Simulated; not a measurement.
## Sb started on a Li site and a Li vacancy, 6.20 Å apart on the ideal sites in rocksalt LiCl, 63 atoms, charge −1

All numbers come from an electronic-structure code (PAW, plane waves, no spin–orbit coupling) at the single k point (¼, ¼, ¼) without its symmetry partners. The atoms were relaxed with PBEsol in a fixed cell; other functionals are single points on those atoms unless said otherwise. The valence top and gap of the host come from its small cell on a dense mesh, with the band extrema sought between the mesh points, lined up by the mean potential, PBEsol gap 6.34 eV, r²SCAN gap 7.46 eV. The charge correction uses an assumed dielectric constant of 11.

Cell: a = 10.133 Å, b = 10.133 Å, c = 10.133 Å, α = 90.00°, β = 90.00°, γ = 90.00°.

Nearest atoms after relaxation, from the placed atom (for vacancies from the middle of the vacant sites): Cl at 2.55 Å, Cl at 2.55 Å, Li at 2.66 Å, Cl at 2.76 Å, Cl at 2.84 Å, Li at 3.24 Å, Li at 3.24 Å, Cl at 3.31 Å.

Chemical potentials μ are those of reference phases of the elements at zero temperature by the same functional (the usual solids, diamond for C, grey Sn, and the molecules H2, N2, O2, F2, Cl2, Br2 and S8).

| functional | E(defect) − E(host) − Σ nμ + q·E_VBM (eV) | monopole (eV) | alignment (eV) | formation energy at E_F = VBM (eV) | moment (μB) | wall time, shared host |
| --- | --- | --- | --- | --- | --- | --- |
| PBEsol | 11.51 | 0.18 | -0.24 | 11.45 | 0 (no spin) | 2.6 min (relaxation) |
| r²SCAN | 12.76 | 0.18 | -0.24 | 12.70 | 0 (no spin) | 20 s |

Task: How does the monopole term follow by hand for this cubic cell?

Result: q²·α·e²/(4πε₀)/(2εL) with the Madelung constant α = 2.837 and e²/4πε₀ = 14.40 eV·Å: 1 × 2.837 × 14.40 / (2 × 11 × 10.133) = 0.18 eV.

r²SCAN one-electron levels near the gap (the ten most localised at most), from the host's valence top, not corrected for the charge's images:

| level (eV) | spin | filling | atoms sharing it | element of the atom with most weight |
| --- | --- | --- | --- | --- |
| -0.26 | both | 2.00 | 23.2 | spread |
| -0.19 | both | 2.00 | 15.1 | Cl |
| -0.13 | both | 2.00 | 20.1 | spread |
| -0.11 | both | 2.00 | 21.0 | spread |
| 0.01 | both | 2.00 | 16.8 | Cl |
| 0.06 | both | 2.00 | 18.4 | Cl |
| 0.63 | both | 2.00 | 7.5 | Cl |
| 3.19 | both | 2.00 | 3.1 | Sb |
| 4.86 | both | 0.00 | 3.4 | Sb |
| 6.18 | both | 0.00 | 4.2 | Sb |

All elements are taken at their own reference at once; growth conditions shift these energies, within the limits that competing phases set.

One k point and a cell of this size can leave errors of several tenths of an eV in such numbers.

Hardware used for the timed runs behind this: 7 to 8 threads of Arm Neoverse V2 or Intel Xeon 6975P-C (where recorded), plus one NVIDIA GB300 GPU for 6 of the runs. Some machines were shared with other jobs. The program was a development build.
